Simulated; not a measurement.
ThCr2Si2-type GdCu2Si2

The computed numbers are results of PBE, scalar-relativistic (collinear spin) in a plane-wave PAW code at 420 eV, 10×10×10 k-mesh, Gaussian smearing of 0.05 eV. The datasets are the program's generated set soft_2.

Space group I4/mmm (No. 139). a = 4.012 Å, b = 4.012 Å, c = 9.971 Å, α = 90.00°, β = 90.00°, γ = 90.00°
| atom | site | symmetry | x | y | z |
| --- | --- | --- | --- | --- | --- |
| Gd | 2a | 4/mmm | 0.0000 | 0.0000 | 0.0000 |
| Cu | 4d | -4m2 | 0.0000 | 0.5000 | 0.2500 |
| Si | 4e | 4mm | 0.0000 | 0.0000 | 0.3813 |

The Crystallography Open Database holds a cell of this formula and space group, from which this one stands far in volume, proportions or bonds. The database's entry of this formula in the relaxed cell's space group, I4/mmm, has axes of 3.922 × 3.922 × 9.993 Å and 15.37 Å³/atom (1988), the relaxed one 4.012 × 4.012 × 9.971 Å and 16.05.

Magnetic state: ferromagnetic, site spin moments Gd 6.96 μB.

The cell above was scaled in volume, and shape and atoms were relaxed at each volume within its symmetry. Energies are counted from the cell above.

The cell is relaxed to zero pressure at this level.

```json
{"V (Å³/atom)": "15.16", "ΔE (meV/atom)": "19.1", "P (GPa)": "7.3", "largest moment (μB)": "6.95"}
{"V (Å³/atom)": "15.40", "ΔE (meV/atom)": "9.8", "P (GPa)": "5.1", "largest moment (μB)": "6.95"}
{"V (Å³/atom)": "15.73", "ΔE (meV/atom)": "2.4", "P (GPa)": "2.4", "largest moment (μB)": "6.95"}
{"V (Å³/atom)": "16.05", "ΔE (meV/atom)": "0.0", "P (GPa)": "0.0", "largest moment (μB)": "6.96"}
{"V (Å³/atom)": "16.37", "ΔE (meV/atom)": "2.2", "P (GPa)": "-2.1", "largest moment (μB)": "6.96"}
{"V (Å³/atom)": "16.69", "ΔE (meV/atom)": "8.3", "P (GPa)": "-4.0", "largest moment (μB)": "6.96"}
{"V (Å³/atom)": "17.17", "ΔE (meV/atom)": "24.3", "P (GPa)": "-6.5", "largest moment (μB)": "6.96"}
{"V (Å³/atom)": "17.65", "ΔE (meV/atom)": "47.3", "P (GPa)": "-8.7", "largest moment (μB)": "6.96"}
```

Problem. What do the points give for the equilibrium volume, the bulk modulus and its pressure derivative (third-order Birch–Murnaghan)?

Solution. V0 = 16.05 Å³/atom, B0 = 113 GPa, B0′ = 4.5.

B0·V0 = 112.8 GPa × 16.05 Å³ = 11.30 eV/atom sets the scale: near the minimum ΔE ≈ ½ B0 V0 x², with x = V/V0 − 1, and a pressure of 1.1 GPa squeezes the volume by about 1 %. At the ends of the curve: x = −5.5 % predicts 17.2 meV/atom and the run gives 19.1; x = +10.0 % predicts 56.3 meV/atom and the run gives 47.3. The lopsidedness is anharmonic: atoms resist being pushed together more than being pulled apart.

Without a U the 4f levels of Gd lie too near the Fermi level, so their share of the states there, and what hangs on it, is overstated. For elements this heavy, spin–orbit coupling would shift levels and gaps; it isn't included here. The run wasn't fully tested for a lower electronic state. Site moments are of spin, integrated over atomic spheres. The run is a metal.

Time and hardware: 8 of the runs behind this (inputs of 5 atoms) took 82 s to 2.4 min of wall time each (median 1.9 min), on 4 threads of AMD EPYC (Zen 3). Launch command: `dft run input.yaml --threads 4 --pin off --max-ram 8192MiB --backend cpu --events-out ev --progress --plain --runs-dir out`. The hosts were shared, so the times are rough. The program was a development build.
